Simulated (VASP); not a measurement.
Set up this calculation in VASP 6.6.1, as the native input.

```
Task                   : electric field gradients
Functional             : PBE
Potentials or basis    : VASP PAW PBE potentials, release 64 (Rh_pv)
Cutoff                 : 520 eV
k mesh                 : 16 × 16 × 16
Occupations            : fermi-dirac, width 0.05 eV
Spin                   : no spin polarisation
Dipole correction      : no
Further INCAR settings : ALGO = Normal; EDIFF = 1e-08; NBANDS = 14
```

The structure of Rh lies in POSCAR:

```
Rh
1.0
   -1.5352276118      1.5352276118      1.5352276118
    1.5352276118     -1.5352276118      1.5352276118
    1.5352276118      1.5352276118     -1.5352276118
Rh
1
Direct
    0.0000000000      0.0000000000      0.0000000000
```

This isn't the form of Rh at room conditions, which is fcc.

One way to write it, as run:

INCAR

```
PREC = Accurate ; ENCUT = 520
EDIFF = 1E-8 ; ISMEAR = -1
SIGMA = 0.05 ; LREAL = False
LASPH = True ; NELM = 60
ALGO = Normal ; ISIF = 2
LWAVE = False ; LCHARG = False
GGA = PE ; LEFG = True
NBANDS = 14
```

KPOINTS

```
regular mesh
0
Gamma
  16 16 16
```

Potentials or basis: VASP PAW PBE potentials, release 64 (Rh_pv).

The run is started by

```sh
$ cat potpaw_PBE.64/Rh_pv/POTCAR > POTCAR
$ mpirun -np 1 vasp_std > vasp.out
```

Results of the run:

* Pressure: 0.0 GPa
* Band gap on the k mesh: none (metal or under the smearing width)

It took 11 s on 1 thread of Intel(R) Xeon(R) 6975P-C (Granite Rapids) (shared host), peak memory 0.14 GiB.
